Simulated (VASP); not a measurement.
A run of VASP 6.6.1:

INCAR

```
PREC = Accurate
ENCUT = 520
EDIFF = 1E-7
ISMEAR = 0
SIGMA = 0.05
LREAL = F
LASPH = T
NELM = 120
ALGO = Normal
ISIF = 2
LWAVE = F
LCHARG = F
LDIPOL = T
IDIPOL = 3
DIPOL = 0.5 0.5 0.500
IBRION = 2
NSW = 90
EDIFFG = -0.02
KPAR = 4
```

KPOINTS

```
regular mesh
0
Gamma
  9 9 1
```

The input POSCAR:

```
Sr3Ti2O7
1.0
    3.8601100000      0.0000000000      0.0000000000
    0.0000000000      3.8601100000      0.0000000000
    0.0000000000      0.0000000000     28.4476830600
Sr O Ti
3 7 2
Direct
    0.0000000000      0.0000000000      0.3643084600
    0.0000000000      0.0000000000      0.5000000000
    0.0000000000      0.0000000000      0.6356915400
    0.5000000000      0.5000000000      0.3643084600
    0.0000000000      0.5000000000      0.4321542300
    0.5000000000      0.0000000000      0.4321542300
    0.5000000000      0.5000000000      0.5000000000
    0.0000000000      0.5000000000      0.5678457700
    0.5000000000      0.0000000000      0.5678457700
    0.5000000000      0.5000000000      0.6356915400
    0.5000000000      0.5000000000      0.4321542300
    0.5000000000      0.5000000000      0.5678457700
```

Potentials or basis: VASP PAW LDA potentials, release 64 (Sr_sv, O, Ti_sv).

The run is started by

```sh
$ cat potpaw_LDA.64/Sr_sv/POTCAR potpaw_LDA.64/O/POTCAR potpaw_LDA.64/Ti_sv/POTCAR > POTCAR
$ mpirun -np 4 vasp_std > vasp.out
```

Hardware: 4 MPI ranks on Intel(R) Xeon(R) 6975P-C (Granite Rapids), on a shared host.

Estimate the wall time of this run.

It took 22 min on 4 MPI ranks on Intel(R) Xeon(R) 6975P-C (Granite Rapids) (shared host), peak memory 0.63 GiB a rank. Counts: scf iterations 202, k points 15, ion steps 12.
